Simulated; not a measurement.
## YbB6: a first pass over candidate cells

The calculation used an electronic-structure code, DFT PBE, scalar-relativistic, plane waves, PAW. Each cell gets a short relaxation within its symmetry: 420 eV, a coarse mesh through Γ, smearing of 0.2 eV, at most 16 steps to 0.08 eV/Å and 0.8 GPa. No spin polarisation. Energies are free energies per atom, good to about 0.1 eV/atom between metallic cells, end volumes are rough, and groups of ends are read at 0.1 Å.

The candidates are structure types from databases with the species swapped, elements ordered on the sites of database types, cells proposed by chemical analogy and random cells on Wyckoff sites, with guessed sizes. Not shown: 1 further candidate, unfinished, in doubt or set aside.

```
 #                        made from                            sites  V start (Å³/atom)
 1               random sites (P-3)                      Yb 1b; B 6g               12.0
 2             random sites (P-4m2)                  Yb 1d; B 4j, 2e               11.2
 3  ordering on the La type (P-3m1)              Yb 1a; B 2c, 2d, 2d               10.0
 4   ordering on the Mg type (C2/m)              Yb 2a; B 4i, 4i, 4i               10.0
 5                random sites (P4)              Yb 1b; B 4d, 1a, 1b               10.7
 6     proposed by analogy (P6/mmm)                  Yb 1a; B 2d, 4h                9.5
 7             random sites (Fm-3m)                     Yb 4b; B 24d               12.1
 8  ordering on the P type (P4/mmm)              Yb 1b; B 2g, 2g, 2g               10.0
 9             random sites (P-62m)                      Yb 1a; B 6j               11.9
10      proposed by analogy (Im-3m)                     Yb 2a; B 12d                9.5
11              random sites (Cmmm)              Yb 2c; B 8p, 2a, 2d                9.9
12             random sites (Fm-3m)                     Yb 4b; B 24e               12.3
13   ordering on the Cs type (Pmm2)  Yb 1a; B 1b, 1a, 1b, 1d, 1c, 1d               10.0
14            random sites (P6/mmm)                      Yb 1b; B 6j               10.1
15              random sites (Cmmm)                  Yb 2b; B 4e, 8q                9.5
16     proposed by analogy (P6/mmm)                      Yb 1a; B 6i                9.5
17     proposed by analogy (P4/mbm)                  Yb 2c; B 8i, 4e                9.7
18     ordering on the Na type (Cm)  Yb 2a; B 2a, 2a, 2a, 2a, 2a, 2a               10.0
19             random sites (I-4m2)                  Yb 2d; B 8h, 4e                9.5
20             random sites (F-43m)             Yb 4d; B 16e, 4a, 4c               11.4
21    ordering on the Ce type (R-3)                     Yb 3a; B 18f               10.0
22               ReF6 cell (I4/mmm)                  Yb 2a; B 4e, 8i               13.3
23            random sites (P6/mmm)                      Yb 1b; B 6l               11.2
24              random sites (C2/m)          Yb 2b; B 4f, 4e, 2a, 2d                9.6
25      proposed by analogy (Pm-3m)                      Yb 1a; B 6f               10.0
26                Ti6O cell (P-31m)                      Yb 1a; B 6k               11.4
27            random sites (P6/mmm)                  Yb 1b; B 4h, 2d               11.1
28     ordering on the Pr type (Cm)          Yb 2a; B 4b, 4b, 2a, 2a               10.0
29              random sites (I4mm)                  Yb 2a; B 8c, 4b               11.2
30            random sites (P6/mmm)                      Yb 1b; B 6k               11.3
31            random sites (P4/mmm)              Yb 1b; B 1d, 4i, 1a                9.7
32             random sites (P-6m2)                      Yb 1e; B 6n               10.7
33                  WCl6 cell (R-3)                     Yb 3a; B 18f                9.4
34               SmC6 cell (P6/mmm)                      Yb 1a; B 6k                8.1
35              random sites (R-3m)              Yb 3b; B 3a, 9e, 6c               12.3
36            random sites (P6/mmm)                      Yb 1b; B 6m               11.6
37              random sites (Fmmm)                 Yb 4b; B 16j, 8h               10.8
38                CeB6 cell (Pm-3m)                      Yb 1b; B 6e                9.2
39              random sites (P3m1)                  Yb 1b; B 3d, 3d               10.5
40             random sites (Im-3m)                     Yb 2a; B 12e                9.6
41              random sites (R-3m)                     Yb 3b; B 18h               10.3
42                SrB6 cell (Pm-3m)                      Yb 1a; B 6f                9.6
43             random sites (Im-3m)                     Yb 2a; B 12d               12.1
44            random sites (P6/mmm)                  Yb 1a; B 4h, 2e               10.5
45            random sites (P6/mmm)              Yb 1a; B 3g, 2d, 1b               10.5
```

Q: Which candidates end lowest after the short relaxation, and how do the others rank?

A: The lowest end has space group Pm-3m (No. 221) and 10.0 Å³/atom; candidates 17, 25, 38 and 42 all fall into it. The lowest start before relaxing, candidate 25, is one of them.

| # | E start (eV/atom) | E end (eV/atom) | end group | V end (Å³/atom) | finished | same end as |
| --- | --- | --- | --- | --- | --- | --- |
| 17 | 0.01 | 0.00 | Pm-3m | 10.0 | yes | - |
| 38 | 0.04 | 0.00 | Pm-3m | 10.0 | yes | 17 |
| 42 | 0.02 | 0.00 | Pm-3m | 10.0 | yes | 17 |
| 25 | 0.00 | 0.00 | Pm-3m | 10.0 | yes | 17 |
| 4 | 1.94 | 0.32 | C2/m | 8.6 | yes | - |
| 28 | 2.10 | 0.34 | Imm2 | 8.8 | yes | - |
| 21 | 2.18 | 0.42 | Im-3 | 8.6 | yes | - |
| 43 | 0.82 | 0.44 | Im-3m | 9.0 | yes | - |
| 10 | 0.48 | 0.47 | Im-3m | 8.9 | yes | 43 |
| 33 | 5.73 | 0.51 | R-3 | 11.0 | yes | - |
| 29 | 1.86 | 0.59 | I4mm | 12.0 | yes | - |
| 6 | 0.73 | 0.62 | P6/mmm | 9.0 | yes | - |
| 37 | 1.00 | 0.65 | Fmmm | 11.1 | yes | - |
| 23 | 3.90 | 0.65 | P6/mmm | 11.7 | yes | - |
| 16 | 1.02 | 0.68 | P6/mmm | 11.7 | yes | - |
| 15 | 2.04 | 0.76 | Cmmm | 10.0 | stopped early | - |
| 41 | 1.03 | 0.82 | R-3m | 9.2 | yes | - |
| 1 | 1.77 | 0.83 | P-3m1 | 10.4 | yes | - |
| 14 | 1.82 | 0.84 | P6/mmm | 13.7 | yes | - |
| 34 | 3.91 | 0.85 | P6/mmm | 13.6 | yes | 14 |
| 9 | 7.97 | 0.87 | P-62m | 22.8 | yes | - |
| 3 | 2.85 | 0.87 | P-3m1 | 8.8 | stopped early | - |
| 36 | 4.08 | 0.87 | P6/mmm | 22.1 | yes | - |
| 26 | 4.04 | 0.89 | P6/mmm | 9.2 | stopped early | - |
| 5 | 2.23 | 0.90 | P4mm | 11.8 | yes | - |
| 13 | 1.96 | 0.90 | Pmm2 | 9.3 | yes | - |
| 2 | 5.26 | 0.90 | P4/mmm | 18.5 | yes | - |
| 18 | 2.99 | 0.90 | Cm | 8.9 | stopped early | - |
| 19 | 1.12 | 0.97 | I-4m2 | 9.5 | yes | - |
| 27 | 2.01 | 1.01 | P6/mmm | 12.9 | yes | - |
| 35 | 2.14 | 1.03 | R-3m | 10.0 | yes | - |
| 39 | 2.75 | 1.10 | P-6m2 | 11.3 | yes | - |
| 32 | 3.13 | 1.11 | P-6m2 | 10.7 | yes | - |
| 44 | 1.97 | 1.12 | P6/mmm | 9.9 | yes | - |
| 31 | 1.97 | 1.20 | P4/mmm | 8.7 | yes | - |
| 11 | 2.55 | 1.21 | Cmmm | 11.1 | yes | - |
| 12 | 1.84 | 1.53 | Fm-3m | 15.6 | yes | - |
| 45 | 3.41 | 1.58 | P6/mmm | 17.4 | yes | - |
| 7 | 2.02 | 1.82 | Fm-3m | 9.7 | yes | - |
| 8 | 2.69 | 1.83 | P4/mmm | 11.8 | yes | - |
| 30 | 5.05 | 1.95 | P6/mmm | 11.0 | stopped early | - |
| 24 | 2.49 | 2.14 | Cmmm | 9.8 | stopped early | - |
| 22 | 5.10 | 2.81 | Im-3m | 18.0 | yes | - |
| 40 | 4.51 | 2.81 | Im-3m | 18.3 | yes | 22 |
| 20 | 3.44 | 2.81 | F-43m | 17.1 | yes | - |

Energies count from the lowest end; groups are read at 0.1 Å. Cells stopped early, at the step cap or the time limit, are upper bounds. Ends are matched loosely, so a merged end can be a slightly distorted copy, and ends listed apart can be strained forms of one structure.

The 4f shell of Yb is treated without a Hubbard U. The runs shown took about 31 CPU minutes on Intel(R) Xeon(R) Processor @ 2.70GHz, a shared host. Some structure types and database cells were kept out of the candidates from the start, so a known form may be missing.
